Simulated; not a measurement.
Suppose Bi4Se3 takes space group P6/mmm (No. 191), with Bi on 4h; Se on 3f.

Level of theory: DFT PBE, scalar-relativistic, plane waves, PAW. Cutoff 420 eV, Γ-centred mesh, Gaussian smearing, no spin polarisation.

Energies over the elements count from the elements' standard structures at the same level, with no fitted energy shifts.

Q: Which cell and coordinates does it relax to?

A:

Space group P6/mmm (No. 191). a = 5.480 Å, b = 5.480 Å, c = 9.670 Å, α = 90.00°, β = 90.00°, γ = 120.00°
| atom | site | symmetry | x | y | z |
| --- | --- | --- | --- | --- | --- |
| Bi | 4h | 3m. | 0.3333 | 0.6667 | 0.6673 |
| Se | 3f | mmm | 0.5000 | 0.0000 | 0.0000 |

Bi has 4 Bi at 3.16–3.24 Å and 3 Se at 3.59 Å; Se is surrounded by 4 Se at 2.74 Å and 4 Bi at 3.59 Å. Another local minimum with the same sites may exist.

Q: Where does its energy lie, and is it a metal?

A: The formation energy is +0.22 eV/atom and the gap on the 12×12×4 mesh of the 7-atom cell is 0 eV (a metal). It can't be a ground state, since the elements alone are lower.

The last run used Gaussian smearing of 0.10 eV. Spin–orbit coupling, which can matter for Bi, is left out. The reference form of Se is held partly by dispersion forces, which this level lacks. Symmetry constrained the relaxation, so the result can be a saddle point. Another cell of Bi4Se3 relaxed alike, in Pm-3m, lies 239 meV/atom lower, so this cell isn't the stable form at this level.

Wall time of the runs with 7 atoms in the input, where recorded: PBE single point, 6.8 s; PBE cell relaxation (4 runs), 84 s to 6.3 min each. They ran on one thread of Arm Neoverse V2. Launch command: `dft run input.yaml --threads 1 --pin off --max-ram 2560MiB --backend cpu --events-out ev --progress --plain --runs-dir out`. This isn't a like-for-like benchmark. The hosts were shared with other jobs. The program was a development build.
